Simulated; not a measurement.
Input

```yaml
crystal:
  lattice:
    - [0.0, 1.9978704347, 1.9978704347]
    - [1.9978704347, 0.0, 1.9978704347]
    - [1.9978704347, 1.9978704347, 0.0]
  atoms:
    - { symbol: P, position: [0.0, 0.0, 0.0] }
hamiltonian:
  xc: rpbe
  pseudopotentials:
    kind: paw
    paw:
      P: "pseudopotentials/P.paw"
basis:
  ecutwfc: 420
  fft_grid_basis: typed
kpoints:
  mp_grid: { grid: [16, 16, 16], shift: [0, 0, 0] }
magnetization:
  spin_polarized: false
scf:
  occupations: { method: fermi_dirac, width: 0.1 }
  lower_state_search: "off"
output:
  stress: true
```

Output

```
Engine: dft, x86_64-unknown-linux-gnu
Pseudopotentials: kind: paw
Pseudopotential: P, paw, valence charge 5, recommended cutoff 420 eV (normal) 
Functional definition: RPBE
  parameter kappa = 0.804
  parameter beta = 0.06672455060314922
  exchange = rpbe_x(kappa = kappa, mu = beta*pi^2/3)
  correlation = pbe_c(beta = beta)
Crystal: 1 atoms, lattice volume = 15.949 Å³
Basis set: ecut = 420 eV, 331 PW (Γ)
Bands: 7, of which v1, the nominal top of the filled ones, is band 3 counted from 1 (2 counted from 0)
Symmetry: 48 space group operations
Space group: Fm-3m (ITA 225), of the structure as read, at distance tolerance 2.5e-5 Å
k-points: 145 of 4096
Non-local potential: P, projectors of the file, l = 0: 2, l = 1: 2, l = 2: 2
PAW form: soft (Blöchl's): semilocal exchange-correlation on the pseudo side does not see the compensation charge
PAW frozen core: P, regenerated for the run's functional, and the local potential with it (the file was generated under x = pbe(κ = 0.804, μ = 0.2195149727645171), c = pbe(β = 0.06672455060314922))
PAW one-centre angular grid: P, 110 points (default); XC on 64 Gauss nodes
Initial density: superposition of atomic densities (neutral atoms: chi_scale 0, normalization atom), corrected by the library's trained network
Initial wavefunctions: pseudopotential atomic-orbital guess
Functional: x = rpbe, c = pbe(β = 0.06672455060314922)
SCF iter   1: F=—  HF=-757.994127 eV  |F-HF|=—  |Δ(HF+E_count)|=         —  Δρ=2.80e-3  dr2=1.20e-3  ethr=1.77e-3  ⟨swp⟩=6.5  Hψ=9724  notcnv=0
SCF iter   2: F=—  HF=-757.993893 eV  |F-HF|=—  |Δ(HF+E_count)|=   2.34e-4  Δρ=1.22e-3  dr2=2.19e-4  ethr=2.39e-5  ⟨swp⟩=1.8  Hψ=2388  notcnv=0
SCF iter   3: F=—  HF=-757.993863 eV  |F-HF|=—  |Δ(HF+E_count)|=   2.93e-5  Δρ=1.45e-4  dr2=2.76e-6  ethr=4.37e-6  ⟨swp⟩=2.2  Hψ=1329  notcnv=0
SCF iter   4: F=—  HF=-757.993863 eV  |F-HF|=—  |Δ(HF+E_count)|=   1.12e-7  Δρ=4.60e-5  dr2=3.46e-7  ethr=5.52e-8  ⟨swp⟩=2.0  Hψ=1356  notcnv=0
iter 5 did not close the SCF: its close was put off for the readings that it lacked (scf_convergence_deferred on its scf_iter line)
SCF iter   5: F=-757.993863 eV  HF=-757.993863 eV  |F-HF|=1.39e-8  |Δ(HF+E_count)|=   1.06e-7  Δρ=1.29e-5  dr2=2.78e-8  ethr=6.92e-9  ⟨swp⟩=2.2  Hψ=1348  notcnv=0
SCF iter   6: F=-757.993863 eV  HF=-757.993863 eV  |F-HF|=2.77e-10  |Δ(HF+E_count)|=   9.89e-9  Δρ=1.77e-6  dr2=5.23e-10  ethr=5.56e-10  ⟨swp⟩=2.1  Hψ=3140  notcnv=0
SCF 1 converged in 6 iterations: F = -757.993863 eV  dr2 = 5.23e-10
SCF converged after 6 iterations
Free energy (F): -757.993863 eV
Harris-Foulkes:  -757.993863 eV  (|F-HF|=2.77e-10)
Internal energy: -757.974303 eV  (E = F + TS)
E sigma→0 (E₀):  -757.984083 eV
Entropy (-TS):   -0.019560 eV (-19.560 meV/atom)
Fermi energy:    9.827121 eV
--- Per-component energies (eV) ---
  E_band       = 18.543334
  E_kinetic    = 67.194462
  E_local      = -22.548896  (includes V_loc(G=0)·N_el)
  E_nonlocal   = 32.801726
  E_hartree    = 3.664979
  E_xc         = -60.272459
  E_vxc        = -59.233466  (∫ρ·V_xc dr)
  E_paw        = -572.249940  (= ΣΔE_a)
  E_vpaw       = -7.000531  (= ΣTr[D̂ρ^β])
  E_aug_tail   = 0.000003  (compensation charges beyond the density's cutoff)
  E_ewald      = -206.533627
  E_core_change = -0.030550  (= ΣΔE_core)
  E_smearing   = -0.019560  (= −TS)
  E_closure    = 0.000000  (closes the sum)
  Σ components = -757.993863   (vs F -757.993863, Δ=0.00e0)
--- Stress (GPa, compression-positive) ---
       -5.767748       0.000000       0.000000
        0.000000      -5.767748       0.000000
        0.000000       0.000000      -5.767748
  P = ⅓ Tr σ = -5.7677 GPa (-57.677 kbar)
```

Timing: the RPBE equation of state behind this took 1 s (wall time) on 2 threads (processor not recorded). The program was a development build.
